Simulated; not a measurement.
All numbers below come from an electronic-structure code, DFT PBE, scalar-relativistic, plane waves, PAW. Each cell gets a short relaxation within its symmetry: 420 eV, a coarse mesh through Γ, smearing of 0.2 eV, at most 16 steps to 0.08 eV/Å and 0.8 GPa. No spin polarisation. Energies are free energies per atom, good to about 0.1 eV/atom between metallic cells, end volumes are rough, and groups of ends are read at 0.1 Å.

The elements of CsYZnTe₃ can share one set of fixed sites in P4/mmm (No. 123) in more than one way. Two unrelaxed cells with guessed sizes:

First order: Cs on 1a; Y on 1b; Zn on 1c; Te on 2e and 1d.

```
CELL_PARAMETERS angstrom
5.64115 0.00000 0.00000
0.00000 5.64115 0.00000
0.00000 0.00000 6.70135
ATOMIC_POSITIONS crystal
Cs 0.00000 0.00000 0.00000
Y 0.00000 0.00000 0.50000
Zn 0.50000 0.50000 0.00000
Te 0.50000 0.00000 0.50000
Te 0.00000 0.50000 0.50000
Te 0.50000 0.50000 0.50000
```

Second order: Cs on 1d; Y on 1c; Zn on 1b; Te on 2e and 1a.

```
CELL_PARAMETERS angstrom
5.58435 0.00000 0.00000
0.00000 5.58435 0.00000
0.00000 0.00000 7.01498
ATOMIC_POSITIONS crystal
Cs 0.50000 0.50000 0.50000
Y 0.50000 0.50000 0.00000
Zn 0.00000 0.00000 0.50000
Te 0.50000 0.00000 0.50000
Te 0.00000 0.50000 0.50000
Te 0.00000 0.00000 0.00000
```

Q: Which order of the elements ends lower, and by how much?

A: The first ends lower, by about 0.71 eV/atom. Both keep their space group. The first ends at 47.2 Å³/atom with a = 6.171 Å, c = 7.440 Å. Cs is surrounded by 2 Y at 3.72 Å, 4 Zn at 4.36 Å and 8 Te at 4.83 Å; Y has 4 Te at 3.09 Å and 2 Cs at 3.72 Å; Zn has 2 Te at 3.72 Å, 4 Cs at 4.36 Å and 8 Te at 4.83 Å; Te on a site of symmetry mmm has 2 Te at 3.09 Å, 2 Y at 3.09 Å, 4 Te at 4.36 Å, 4 Cs at 4.83 Å and 4 Zn at 4.83 Å; 1 more site not described. The second ends at 38.1 Å³/atom with a = 6.059 Å, c = 6.229 Å. Cs is surrounded by 4 Te at 3.03 Å and 2 Y at 3.11 Å; Y is surrounded by 2 Cs at 3.11 Å; Zn is surrounded by 6 Te at 3.03–3.11 Å; Te on a site of symmetry mmm has 2 Cs at 3.03 Å and 2 Zn at 3.03 Å; 1 more site not described. The lowest end of the whole screen lies 0.76 eV/atom under the better of the two.

These runs have no spin–orbit coupling, which can matter for Te. Both are trial structures, held by their symmetry.

Time and hardware: of two of the runs behind this (PBE cell relaxation; inputs of 6 atoms), the shorter needed 46 s of wall time and the longer 48 s, on one thread of Intel Xeon at 2.7 GHz. Launch command: `dft run input.yaml --threads 1 --pin off --max-ram 2560MiB --backend cpu --events-out ev --progress --plain --runs-dir out`. The hosts were shared with other jobs. The program was a development build.
